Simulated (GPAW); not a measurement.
A calculation with GPAW 26.7.0 of PdAu (ASE script, structure typed inline):

File run.py:

```python
from ase import Atoms
from ase.dft.bandgap import bandgap
from ase.io import write
from ase.units import GPa
from gpaw import GPAW, PW

atoms = Atoms(['Pd', 'Au'],
              cell=[[0.0, 2.6814, 2.6814],
                    [2.6814, 0.0, 2.6814],
                    [2.6814, 2.6814, 0.0]],
              scaled_positions=[[0.0, 0.0, 0.0],
                                [0.5, 0.5, 0.5]],
              pbc=True)

calc = GPAW(mode=PW(600),
            xc='PBE',
            kpts={'size': (9, 9, 9), 'gamma': True},
            occupations={'name': 'fermi-dirac', 'width': 0.05},
            nbands=26,
            convergence={'density': 1e-05, 'energy': 1e-05},
            maxiter=150,
            txt='gpaw.txt')
atoms.calc = calc
energy = atoms.get_potential_energy()
forces = atoms.get_forces()
stress = atoms.get_stress()
calc.write('gs.gpw')
write('result.traj', atoms)
print(f'Energy: {energy:.6f} eV')
print('Forces (eV/A):')
print(forces.round(4))
print('Stress (GPa):', (stress / GPa).round(3))
print('Fermi level:', round(calc.get_fermi_level(), 4), 'eV')
print(f'Gap: {bandgap(calc)[0]:.4f} eV, direct: {bandgap(calc, direct=True)[0]:.4f} eV')
```

Potentials or basis: GPAW PAW data sets (gpaw-data 1.2.1), pw.

Run with:

```bash
$ OMP_NUM_THREADS=1 python run.py
```

The cell was built by a generator and needn't be a form met in nature.

Question: Write the same calculation in another form: native input, Cartesian positions.

Answer: As run:

The input run.py:

```python
from ase.io import read
from gpaw import PW
from gpaw.dft import DFT

atoms = read('PdAu.xyz')

dft = DFT(atoms,
          mode=PW(600),
          xc='PBE',
          kpts={'size': (9, 9, 9), 'gamma': True},
          occupations={'name': 'fermi-dirac', 'width': 0.05},
          nbands=26,
          convergence={'density': 1e-05, 'energy': 1e-05},
          maxiter=150,
          txt='gpaw.txt')
print(f'Energy: {dft.calculate_energy():.6f} eV')
print('Forces (eV/A):')
print(dft.calculate_forces().round(4))
print('Stress (eV/A^3):', dft.calculate_stress().round(6))
dft.write_gpw_file('gs.gpw')
```

PdAu.xyz

```xyz
2
Lattice="0.0000000000 2.6814000000 2.6814000000 2.6814000000 0.0000000000 2.6814000000 2.6814000000 2.6814000000 0.0000000000" Properties=species:S:1:pos:R:3 pbc="T T T"
Pd     0.0000000000      0.0000000000      0.0000000000
Au     2.6814000000      2.6814000000      2.6814000000
```

Potentials or basis: GPAW PAW data sets (gpaw-data 1.2.1), pw.

Launch:

```bash
$ OMP_NUM_THREADS=1 python run.py
```

Both were run:

|  | ASE script, structure typed inline | native input, Cartesian positions |
| --- | --- | --- |
| Pressure | 0.8 GPa | 0.8 GPa |
| Band gap on the k mesh | none (metal or under the smearing width) | none (metal or under the smearing width) |

Keys that steer only the numerical path or the files written may differ.

Caveat: with these Cu and Au data sets, volumes or pressures lay over 1.5 % or 2 GPa off other programs in two to four cells of ten.

Of two timed runs behind this (PBE single point; inputs of 2 atoms), the shorter needed 11 s of wall time and the longer 12 s, on one thread of AMD EPYC 9R45 (Zen 5). The hosts were shared with other jobs, which can slow a run.
